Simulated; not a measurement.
## Mo, A15: geometry optimisation

Level of theory: DFT, PBEsol, plane waves (420 eV) with PAW, scalar-relativistic. (PAW data from PBE, frozen cores regenerated.)

k-point mesh 5×5×5, Fermi-Dirac smearing 0.1 eV, no spin polarisation. Cell and atoms relax.

Starting structure:

```yaml
crystal:
  lattice:
    - [4.9960273309, 0.0, 0.0]
    - [0.0, 4.9960273309, 0.0]
    - [0.0, 0.0, 4.9960273309]
  atoms:
    - { symbol: Mo, position: [0.0, 0.0, 0.0] }
    - { symbol: Mo, position: [0.5, 0.5, 0.5] }
    - { symbol: Mo, position: [0.25, 0.0, 0.5] }
    - { symbol: Mo, position: [0.75, 0.0, 0.5] }
    - { symbol: Mo, position: [0.5, 0.25, 0.0] }
    - { symbol: Mo, position: [0.5, 0.75, 0.0] }
    - { symbol: Mo, position: [0.0, 0.5, 0.25] }
    - { symbol: Mo, position: [0.0, 0.5, 0.75] }
hamiltonian:
  xc: pbesol
  pseudopotentials:
    kind: paw
    paw:
      Mo: "pseudopotentials/Mo.paw"
basis:
  ecutwfc: 420
  fft_grid_basis: typed
kpoints:
  mp_grid: { grid: [5, 5, 5], shift: [0, 0, 0] }
magnetization:
  spin_polarized: false
scf:
  occupations: { method: fermi_dirac, width: 0.1 }
relax:
  max_steps: 60
  f_tol: 0.01
  cell: {}
```

**Question.** What cell does the relaxation end in?

**Answer.** Pm-3n with a = 4.993 Å; 15.56 Å³ per atom against 15.59 at the start (-0.2 %).

**Question.** How much energy does the relaxation gain?

**Answer.** 0.0 meV per atom.

Cost: the PBEsol relaxation behind this (8 atoms in its input) took 6.2 s of wall time on 4 threads of Arm Neoverse V1, with a peak memory of 0.51 GiB. Command: `dft run input.yaml --threads 4 --pin off --max-ram 8192MiB --backend cpu --events-out ev --progress --plain --runs-dir out`. The host was shared, and the program was a development build.
